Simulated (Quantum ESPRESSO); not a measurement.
# CdBr2 (Ibam) in Quantum ESPRESSO: reference runs

Aim: a first look at CdBr2 with PBE, on the cell as given.

Program: Quantum ESPRESSO 7.5. These are calculated values, not measurements. Logs are shortened: lines on timing, memory, paths and dates and some standing lists are left out, and cuts for length are marked.

## (1) The structure

Symmetry: Ibam, No. 72, orthorhombic system. The conventional cell has a = 6.346 Å, b = 10.887 Å, c = 6.333 Å, α = 90.00°, β = 90.00°, γ = 90.00°. Cd (site symmetry 222) has 4 Br at 2.43 Å as nearest neighbours. Br (site symmetry m) has 2 Cd at 2.43 Å as nearest neighbours.

The cell was built by a generator and needn't be a form met in nature.

## (2) Single point, PBE

pw.in

```
&CONTROL
  calculation = 'scf'
  prefix = 'pwscf'
  outdir = './tmp'
  pseudo_dir = './pseudo'
  tprnfor = .true.
  tstress = .true.
  disk_io = 'nowf'
/
&SYSTEM
  ibrav = 0
  nat = 6
  ntyp = 2
  ecutwfc = 60
  ecutrho = 480
  nbnd = 36
  occupations = 'smearing'
  smearing = 'fd'
  degauss = 0.00367493
/
&ELECTRONS
  conv_thr = 1.2d-09
  electron_maxstep = 120
  mixing_beta = 0.5
/
ATOMIC_SPECIES
Cd   112.4140 Cd.pbe-dn-rrkjus_psl.0.3.1.UPF
Br    79.9040 br_pbe_v1.4.uspp.F.UPF
CELL_PARAMETERS angstrom
  -3.1731305300    5.4434813900    3.1662869200
   3.1731305300   -5.4434813900    3.1662869200
   3.1731305300    5.4434813900   -3.1662869200
ATOMIC_POSITIONS crystal
Cd     0.7500000000    0.7500000000    0.0000000000
Cd     0.2500000000    0.2500000000    0.0000000000
Br     0.1181999900    0.2088000000    0.3269999900
Br     0.8818000100    0.7912000000    0.6730000100
Br     0.6181999900    0.2912000000    0.9093999900
Br     0.3818000100    0.7088000000    0.0906000100
K_POINTS automatic
6 6 6 0 0 0
```

Potentials or basis: SSSP 1.3 efficiency PBE.

Command:

```
> OMP_NUM_THREADS=1 pw.x -in pw.in > pw.out
```

pw.out:

```text
This program is part of the open-source Quantum ESPRESSO suite
     for quantum simulation of materials; please cite
         "P. Giannozzi et al., J. Phys.:Condens. Matter 21 395502 (2009);
         "P. Giannozzi et al., J. Phys.:Condens. Matter 29 465901 (2017);
         "P. Giannozzi et al., J. Chem. Phys. 152 154105 (2020);
     in publications or presentations arising from this work. More details at

     file Cd.pbe-dn-rrkjus_psl.0.3.1.UPF: wavefunction(s)  4D renormalized
     Message from routine setup:
     using ibrav=0 with symmetry is DISCOURAGED, use correct ibrav instead

     G-vector sticks info
     --------------------
     sticks:   dense  smooth     PW     G-vecs:    dense   smooth      PW
     Sum        5447    2719    829               262155    92683   15563

     Using Slab Decomposition

     bravais-lattice index     =            0
     lattice parameter (alat)  =      13.3257  a.u.
     unit-cell volume          =    1476.2895 (a.u.)^3
     number of atoms/cell      =            6
     number of atomic types    =            2
     number of electrons       =        52.00
     number of Kohn-Sham states=           36
     kinetic-energy cutoff     =      60.0000  Ry
     charge density cutoff     =     480.0000  Ry
     scf convergence threshold =      1.2E-09
     mixing beta               =       0.5000
     number of iterations used =            8  plain     mixing
     Exchange-correlation=  SLA  PW   PBX  PBC
                           (   1   4   3   4   0   0   0)

     celldm(1)=  13.325667  celldm(2)=   0.000000  celldm(3)=   0.000000
     celldm(4)=   0.000000  celldm(5)=   0.000000  celldm(6)=   0.000000

     crystal axes: (cart. coord. in units of alat)
               a(1) = (  -0.449985   0.771945   0.449014 )
               a(2) = (   0.449985  -0.771945   0.449014 )
               a(3) = (   0.449985   0.771945  -0.449014 )

     reciprocal axes: (cart. coord. in units 2 pi/alat)
               b(1) = (  0.000000  0.647714  1.113550 )
               b(2) = (  1.111149  0.000000  1.113550 )
               b(3) = (  1.111149  0.647714  0.000000 )

     PseudoPot. # 1 for Cd read from file:
     Cd.pbe-dn-rrkjus_psl.0.3.1.UPF
     Pseudo is Ultrasoft + core correction, Zval = 12.0
     Generated using "atomic" code by A. Dal Corso  v.5.0.99 svn rev. 10869
     Using radial grid of 1239 points,  6 beta functions with:
                l(1) =   0
                l(2) =   0
                l(3) =   1
                l(4) =   1
                l(5) =   2
                l(6) =   2
     Q(r) pseudized with 0 coefficients

     PseudoPot. # 2 for Br read from file:
     br_pbe_v1.4.uspp.F.UPF
     Pseudo is Ultrasoft + core correction, Zval =  7.0
     Generated by new atomic code, or converted to UPF format
     Using radial grid of  879 points,  6 beta functions with:
                l(1) =   0
                l(2) =   0
                l(3) =   1
                l(4) =   1
                l(5) =   2
                l(6) =   2
     Q(r) pseudized with  8 coefficients,  rinner =    1.100   1.100   1.100
                                                       1.100   1.100

     atomic species   valence    mass     pseudopotential
     Cd               12.00   112.41400     Cd( 1.00)
     Br                7.00    79.90400     Br( 1.00)

      8 Sym. Ops., with inversion, found ( 4 have fractional translation)

   Cartesian axes

     site n.     atom                  positions (alat units)
         1        Cd     tau(   1) = (  -0.0000000   0.0000000   0.6735214  )
         2        Cd     tau(   2) = (   0.0000000   0.0000000   0.2245071  )
         3        Br     tau(   3) = (   0.1879136   0.1824879   0.0000000  )
         4        Br     tau(   4) = (   0.2620711   0.5894576   0.4490143  )
         5        Br     tau(   5) = (   0.2620711   0.9544334   0.0000000  )
         6        Br     tau(   6) = (   0.1879136  -0.1824879   0.4490143  )

     number of k points=    46  Fermi-Dirac smearing, width (Ry)=  0.0037
                       cart. coord. in units 2pi/alat
        k(    1) = (   0.0000000   0.0000000   0.0000000), wk =   0.0092593
        k(    2) = (   0.1851914   0.1079524   0.0000000), wk =   0.0370370
        k(    3) = (   0.3703829   0.2159047   0.0000000), wk =   0.0370370
        k(    4) = (  -0.5555743  -0.3238571   0.0000000), wk =   0.0185185
        k(    5) = (   0.1851914   0.0000000   0.1855917), wk =   0.0370370
        k(    6) = (   0.3703829   0.1079524   0.1855917), wk =   0.0740741
[... 38 lines left out ...]
        k(   45) = (  -0.7407658  -0.0000000  -0.0000000), wk =   0.0185185
        k(   46) = (  -1.1111487  -0.6477141  -1.1135503), wk =   0.0092593

     Dense  grid:   262155 G-vectors     FFT dimensions: (  96,  96,  96)

     Smooth grid:    92683 G-vectors     FFT dimensions: (  72,  72,  72)

     Initial potential from superposition of free atoms

     starting charge      51.9902, renormalised to      52.0000
     Starting wfcs are   34 randomized atomic wfcs +    2 random wfcs

     Self-consistent Calculation

     iteration #  1     ecut=    60.00 Ry     beta= 0.50
     Davidson diagonalization with overlap
     ethr =  1.00E-02,  avg # of iterations =  5.3

     Threshold (ethr) on eigenvalues was too large:
     Diagonalizing with lowered threshold

     Davidson diagonalization with overlap
     ethr =  2.42E-04,  avg # of iterations =  5.0

     total energy              =    -432.09716574 Ry
     estimated scf accuracy    <       0.13674009 Ry

     iteration #  2     ecut=    60.00 Ry     beta= 0.50
     Davidson diagonalization with overlap
     ethr =  2.63E-04,  avg # of iterations =  3.1

     total energy              =    -432.12586901 Ry
     estimated scf accuracy    <       0.01114893 Ry

     iteration #  3     ecut=    60.00 Ry     beta= 0.50
     Davidson diagonalization with overlap
     c_bands:  1 eigenvalues not converged
     ethr =  2.14E-05,  avg # of iterations =  9.3

     total energy              =    -432.12785744 Ry
     estimated scf accuracy    <       0.00139269 Ry

     iteration #  4     ecut=    60.00 Ry     beta= 0.50
     Davidson diagonalization with overlap
     ethr =  2.68E-06,  avg # of iterations =  5.6

     total energy              =    -432.12803191 Ry
     estimated scf accuracy    <       0.00023204 Ry
[... 26 lines left out ...]
     total energy              =    -432.12805713 Ry
     estimated scf accuracy    <          1.5E-09 Ry

     iteration #  9     ecut=    60.00 Ry     beta= 0.50
     Davidson diagonalization with overlap
     ethr =  2.93E-12,  avg # of iterations =  5.3

     End of self-consistent calculation

          k = 0.0000 0.0000 0.0000 ( 11621 PWs)   bands (ev):

   -12.8807 -12.4941 -12.4737 -12.4438  -6.3743  -5.9405  -5.8132  -5.7998
    -5.7901  -5.7900  -5.6812  -5.4852  -5.3896  -5.3142  -2.2777  -2.2162
    -1.6287  -0.5703  -0.5173  -0.4625  -0.4417   0.2404   0.3937   0.8540
     1.2017   1.2496   4.9001   7.0416   7.1083   8.4194   9.0989   9.7590
     9.7749   9.8695  10.1302  10.3809

          k = 0.1852 0.1080 0.0000 ( 11618 PWs)   bands (ev):
[... 57 lines left out ...]
   -12.8311 -12.5166 -12.4823 -12.4623  -6.3001  -5.9262  -5.9145  -5.9035
    -5.7076  -5.6902  -5.6628  -5.5053  -5.4809  -5.3425  -2.5235  -2.2642
    -1.2308  -0.8566  -0.7011  -0.0952   0.0042   0.3499   0.4530   0.6095
     0.9608   1.1439   5.5946   6.9077   7.5472   8.0762   8.4340   9.3360
     9.6165   9.8227  10.2543  10.3488

          k = 0.0000-0.1080 0.1856 ( 11616 PWs)   bands (ev):

   -12.8511 -12.5147 -12.4763 -12.4496  -6.3060  -5.9225  -5.9130  -5.9003
    -5.6958  -5.6839  -5.6656  -5.5061  -5.4759  -5.3417  -2.5198  -2.2498
    -1.2089  -0.8881  -0.7610  -0.1293   0.0038   0.2540   0.3834   0.6686
     1.1356   1.1529   5.2497   6.9418   7.3283   8.2930   8.8655   9.5062
     9.7345  10.0241  10.0500  10.2565

          k = 0.3704 0.0000 0.3712 ( 11593 PWs)   bands (ev):

   -12.7574 -12.5698 -12.4927 -12.4701  -6.1127  -5.9852  -5.9789  -5.8592
    -5.6495  -5.6344  -5.6198  -5.6078  -5.5317  -5.5050  -2.6892  -2.4028
    -1.1100  -1.0996  -0.5057   0.1480   0.2873   0.4264   0.5537   0.6465
     0.8687   0.8978   6.2623   6.6993   7.6134   7.9085   8.9876   9.1164
     9.2665   9.5856  10.2075  10.4204
[... 27 lines left out ...]
   -12.7721 -12.5761 -12.4792 -12.4629  -6.1167  -5.9838  -5.9784  -5.8597
    -5.6585  -5.6363  -5.6163  -5.6054  -5.5330  -5.5050  -2.6452  -2.3677
    -1.1194  -0.9234  -0.5236   0.1093   0.2825   0.3475   0.4163   0.4377
     0.9659   0.9801   6.0306   6.8204   7.9085   8.1123   8.5219   8.6754
     9.4978   9.5205  10.0068  10.3255

          k = 0.1852-0.1080 0.3712 ( 11581 PWs)   bands (ev):

   -12.7746 -12.5702 -12.4868 -12.4584  -6.1177  -5.9843  -5.9779  -5.8595
    -5.6509  -5.6324  -5.6185  -5.6025  -5.5323  -5.5051  -2.6772  -2.3603
    -1.1521  -0.9835  -0.5228   0.1603   0.2593   0.3774   0.4278   0.5114
     0.9322   0.9876   6.0145   6.7842   7.8859   7.9619   8.7882   8.8893
     9.4215   9.5832  10.2460  10.3053

          k =-0.5556-0.0000-0.5568 ( 11568 PWs)   bands (ev):

   -12.6538 -12.6538 -12.4906 -12.4906  -6.0073  -6.0073  -5.8570  -5.8570
    -5.7287  -5.7287  -5.5971  -5.5971  -5.5739  -5.5739  -2.6062  -2.6062
    -1.1888  -1.1888   0.0032   0.0032   0.3938   0.3938   0.7105   0.7105
     0.8040   0.8040   6.4607   6.4607   7.8380   7.8380   8.7539   8.7539
     9.7066   9.7066  10.0960  10.0961
[... 163 lines left out ...]
   -12.8185 -12.5108 -12.4944 -12.4712  -6.3558  -5.9473  -5.8478  -5.8134
    -5.8106  -5.7903  -5.6727  -5.4835  -5.3963  -5.3168  -2.3202  -2.2122
    -1.6364  -0.5209  -0.5170  -0.3279  -0.3041   0.3989   0.6095   0.7028
     0.8180   1.0269   6.1828   7.1249   7.7204   7.9661   8.7320   9.2737
     9.4450   9.7178   9.8213  10.1522

          k =-0.3704 0.0000 0.0000 ( 11611 PWs)   bands (ev):

   -12.8457 -12.5021 -12.4886 -12.4575  -6.3639  -5.9444  -5.8251  -5.8117
    -5.8032  -5.7905  -5.6754  -5.4839  -5.3921  -5.3147  -2.2838  -2.2132
    -1.6672  -0.5108  -0.4878  -0.4749  -0.4521   0.4888   0.5635   0.7757
     0.8696   1.0932   5.6495   7.1867   7.6547   8.3319   8.6736   9.2111
     9.6625   9.8821   9.9131  10.0644

          k =-0.0000-0.0000 0.7424 ( 11577 PWs)   bands (ev):

   -12.7203 -12.5952 -12.5117 -12.4643  -6.1022  -5.9835  -5.9828  -5.8593
    -5.6805  -5.6428  -5.6305  -5.6265  -5.5346  -5.5056  -2.5407  -2.4584
    -0.9905  -0.7604  -0.7263   0.0938   0.3623   0.4263   0.4398   0.5725
     0.7996   0.8688   6.6016   7.0849   7.3636   7.6812   7.7850   9.0692
     9.1937   9.4522   9.8601  10.4146
[... 43 lines left out ...]
   -12.7981 -12.5257 -12.4991 -12.4725  -6.3508  -5.9501  -5.8689  -5.8323
    -5.8088  -5.7883  -5.6793  -5.4847  -5.4100  -5.3259  -2.4656  -2.2421
    -1.3927  -0.2641  -0.2192  -0.1661  -0.1133   0.1618   0.5080   0.5894
     0.6434   0.9161   6.5261   6.6145   7.0286   7.3649   7.5054   9.1760
     9.2783  10.1978  10.4199  10.9021

     the Fermi energy is     3.7542 ev

!    total energy              =    -432.12805714 Ry
     estimated scf accuracy    <          2.9E-10 Ry
     smearing contrib. (-TS)   =      -0.00000000 Ry
     internal energy E=F+TS    =    -432.12805714 Ry

     The total energy is F=E-TS. E is the sum of the following terms:
     one-electron contribution =    -212.39080722 Ry
     hartree contribution      =     137.11011057 Ry
     xc contribution           =    -190.81952629 Ry
     ewald contribution        =    -166.02783419 Ry

     convergence has been achieved in   9 iterations

     Forces acting on atoms (cartesian axes, Ry/au):

     atom    1 type  1   force =     0.00000000    0.00000000    0.00000000
     atom    2 type  1   force =    -0.00000000   -0.00000000   -0.00000000
     atom    3 type  2   force =     0.08654513    0.08438404    0.00000000
     atom    4 type  2   force =    -0.08654513   -0.08438404   -0.00000000
     atom    5 type  2   force =    -0.08654513    0.08438404    0.00000000
     atom    6 type  2   force =     0.08654513   -0.08438404    0.00000000

     Total force =     0.241750     Total SCF correction =     0.000033

     Computing stress (Cartesian axis) and pressure

          total   stress  (Ry/bohr**3)                   (kbar)     P=      105.39
   0.00059508   0.00000000   0.00000000           87.54        0.00        0.00
   0.00000000   0.00056855  -0.00000000            0.00       83.64       -0.00
   0.00000000  -0.00000000   0.00098570            0.00       -0.00      145.00

=------------------------------------------------------------------------------=
   JOB DONE.
=------------------------------------------------------------------------------=
```

Wall time 3.5 min (1 thread of AMD EPYC 9R45 (Zen 5), shared host); peak memory 1.2 GiB.

Results:

```
Free energy            : -5879.4017 eV
Pressure               : 10.5 GPa
Largest force          : 3.108 eV/Å
Band gap on the k mesh : 3.65 eV, direct
```

Forces on the atoms (eV/Å):
```
Cd   0.000  0.000  0.000
Cd   0.000  0.000  0.000
Br   2.225  2.170  0.000
Br  -2.225 -2.170  0.000
Br  -2.225  2.170  0.000
Br   2.225 -2.170  0.000
```

Levels at points of the mesh, in eV from the valence-band top:
```csv
k point,band 22,band 23,band 24,band 25,band 26,band 27,band 28,band 29,band 30,band 31
"(0.00, 0.00, 0.00)",-1.01,-0.86,-0.40,-0.05,0.00,3.65,5.79,5.86,7.17,7.85
"(0.00, 0.00, -0.50)",-0.69,-0.66,-0.63,-0.57,-0.15,5.00,5.87,6.30,6.90,7.16
"(0.00, -0.50, 0.00)",-0.86,-0.54,-0.54,-0.45,-0.45,5.21,5.21,6.59,6.59,7.50
"(0.00, -0.50, -0.50)",-1.00,-0.63,-0.63,-0.41,-0.41,5.52,5.52,6.53,6.53,7.52
"(-0.50, -0.50, -0.50)",-1.09,-0.74,-0.66,-0.61,-0.33,5.28,5.36,5.78,6.12,6.26
```

Caveat: forces of over 1 eV/Å show positions far from the minimum, so gaps and moduli don't describe the material at rest. Expect the measured gap to be larger: semilocal functionals such as PBE lack the derivative discontinuity.
